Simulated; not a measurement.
This Al6NiPd5 structure is the end of a relaxation. The cell was found from a structure generator's guess, not taken from experiment.

Computed with DFT PBE, scalar-relativistic, plane waves, PAW. Cutoff 420 eV, Γ-centred mesh, Gaussian smearing, no spin polarisation.

```yaml
crystal:
  lattice:
    - [4.29731, 0.00000, 0.00000]
    - [0.00000, 4.29731, 0.00000]
    - [0.00000, 0.00000, 9.21502]
  atoms:
    - { symbol: Al, position: [0.00000, 0.50000, 0.65923] }
    - { symbol: Al, position: [0.00000, 0.50000, 0.00000] }
    - { symbol: Al, position: [0.00000, 0.50000, 0.34077] }
    - { symbol: Al, position: [0.50000, 0.00000, 0.65923] }
    - { symbol: Al, position: [0.50000, 0.00000, 0.00000] }
    - { symbol: Al, position: [0.50000, 0.00000, 0.34077] }
    - { symbol: Ni, position: [0.50000, 0.50000, 0.50000] }
    - { symbol: Pd, position: [0.00000, 0.00000, 0.83236] }
    - { symbol: Pd, position: [0.00000, 0.00000, 0.16764] }
    - { symbol: Pd, position: [0.00000, 0.00000, 0.50000] }
    - { symbol: Pd, position: [0.50000, 0.50000, 0.82768] }
    - { symbol: Pd, position: [0.50000, 0.50000, 0.17232] }
```

Energies over the elements count from the elements' standard structures at the same level, with no fitted energy shifts.

Question: What space group does it have?

Answer: P4/mmm (No. 123). Conventional cell: a = 4.297 Å, c = 9.215 Å. Al on a site of symmetry 2mm is surrounded by 2 Ni at 2.60 Å, 6 Pd at 2.60–2.68 Å and 6 Al at 2.93–3.14 Å; around Al on a site of symmetry mmm lie 8 Pd at 2.65–2.67 Å and 6 Al at 3.04–3.14 Å; around Ni lie 8 Al at 2.60 Å and 6 Pd at 3.02–3.04 Å; Pd on a site of symmetry 4mm is surrounded by 8 Al at 2.65–2.68 Å and 6 Pd at 3.04–3.09 Å; 2 more sites not described.

Question: How far does it lie from the elements in energy?

Answer: −0.81 eV/atom. A negative formation energy is needed for stability but isn't enough: competing phases decide.

Question: Is it a metal?

Answer: Yes, bands cross the Fermi level on the 10×10×4 mesh.

The last run used a 10×10×4 mesh (in the run's order of axes) for its 12-atom cell and Gaussian smearing of 0.10 eV. Trial moments died out on the coarse mesh, so the last step has no spin; another magnetic start might hold. A later test with randomly moved atoms came back to the same energy, though modes that don't fit the test's cell weren't probed.

Wall times with 12 atoms in the input, where recorded: PBE single point, 27 s; PBE cell relaxation (3 runs), 2 to 3 min each. They ran on 4 threads of AMD EPYC (Zen 3). Launch command: `dft run input.yaml --threads 4 --pin off --max-ram 8192MiB --backend cpu --events-out ev --progress --plain --runs-dir out`. Each time covers all that its run computed. The hosts were shared, and the program was a development build.
